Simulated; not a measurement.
In3Sb2As, before and after

The guess for In3Sb2As was made by a generator: random cell by space group and Wyckoff sites (P1, No. 1). The dimensions are guesses.

start.cif

```cif
data_structure
_symmetry_space_group_name_H-M 'P1'
_symmetry_Int_Tables_number 1
_cell_length_a 5.0926
_cell_length_b 5.5369
_cell_length_c 7.2079
_cell_angle_alpha 112.553
_cell_angle_beta 96.083
_cell_angle_gamma 103.990
_cell_volume 177.60
loop_
_atom_site_label
_atom_site_type_symbol
_atom_site_symmetry_multiplicity
_atom_site_Wyckoff_symbol
_atom_site_fract_x
_atom_site_fract_y
_atom_site_fract_z
_atom_site_occupancy
In1 In 1 a 0.54158 0.75024 0.09738 1
In2 In 1 a 0.13763 0.58214 0.00662 1
In3 In 1 a 0.84324 0.69915 0.60265 1
Sb1 Sb 1 a 0.44638 0.62475 0.73399 1
Sb2 Sb 1 a 0.22713 0.95295 0.37949 1
As1 As 1 a 0.65015 0.34621 0.22595 1
```

Theory: DFT PBE, scalar-relativistic, plane waves, PAW. Cutoff 420 eV, Gaussian smearing, Γ-centred meshes. Cell and atoms relax first on a coarse mesh, the cell is then made exact in the group found at 0.06 to 0.08 Å, and last on a converged mesh; the steps can't lower the symmetry of their start. No spin polarisation.

end.cif

```cif
data_structure
_symmetry_space_group_name_H-M 'P1'
_symmetry_Int_Tables_number 1
_cell_length_a 4.5586
_cell_length_b 6.4984
_cell_length_c 7.3046
_cell_angle_alpha 66.837
_cell_angle_beta 86.102
_cell_angle_gamma 69.623
_cell_volume 185.90
loop_
_atom_site_label
_atom_site_type_symbol
_atom_site_symmetry_multiplicity
_atom_site_Wyckoff_symbol
_atom_site_fract_x
_atom_site_fract_y
_atom_site_fract_z
_atom_site_occupancy
In1 In 1 a 0.33245 0.84354 0.85268 1
In2 In 1 a 0.94597 0.23929 0.03692 1
In3 In 1 a 0.08202 0.76376 0.40081 1
Sb1 Sb 1 a 0.69878 0.56197 0.25848 1
Sb2 Sb 1 a 0.72579 0.11869 0.60990 1
As1 As 1 a 0.36889 0.42820 0.79513 1
```

The symmetry stays P1 (No. 1). The volume per atom grows by 4.7 %, from 29.6 to 31.0 Å³. The shortest distance goes from 1.96 Å (In–In) to 2.80 Å (In–As). The end is written in a standard setting, so origin, axes and order of atoms can differ from the start's.

```json
{
 "Volume per atom": "30.98 Å³",
 "Density": "5.92 g/cm³",
 "Energy over the elements": "+0.03 eV/atom",
 "Gap on the 8×6×6 mesh of the 6-atom cell": "0 eV (a metal)"
}
```

Energies over the elements count from the elements' standard structures at the same level, with no fitted energy shifts. The separate elements lie lower, so it is unstable against them.

The last run used Gaussian smearing of 0.10 eV. For metals, differences of a few meV/atom aren't resolved. Spin–orbit coupling, which can matter for Sb, is left out. The reference form of As is held partly by dispersion forces, which this level lacks. Another cell of the same search, in P1, lies 55 meV/atom lower, so this cell isn't the stable form at this level.

Timing: 4 of the runs behind this (inputs of 6 atoms; 1 unconverged or failed) lasted 2.1 to 12 min of wall time each, on 1 to 4 threads of Arm Neoverse V1. Launch command of the longest: `dft run input.yaml --threads 1 --pin off --max-ram 2560MiB --backend cpu --events-out ev --progress --plain --runs-dir out`. The hosts were shared, and the program was a development build.
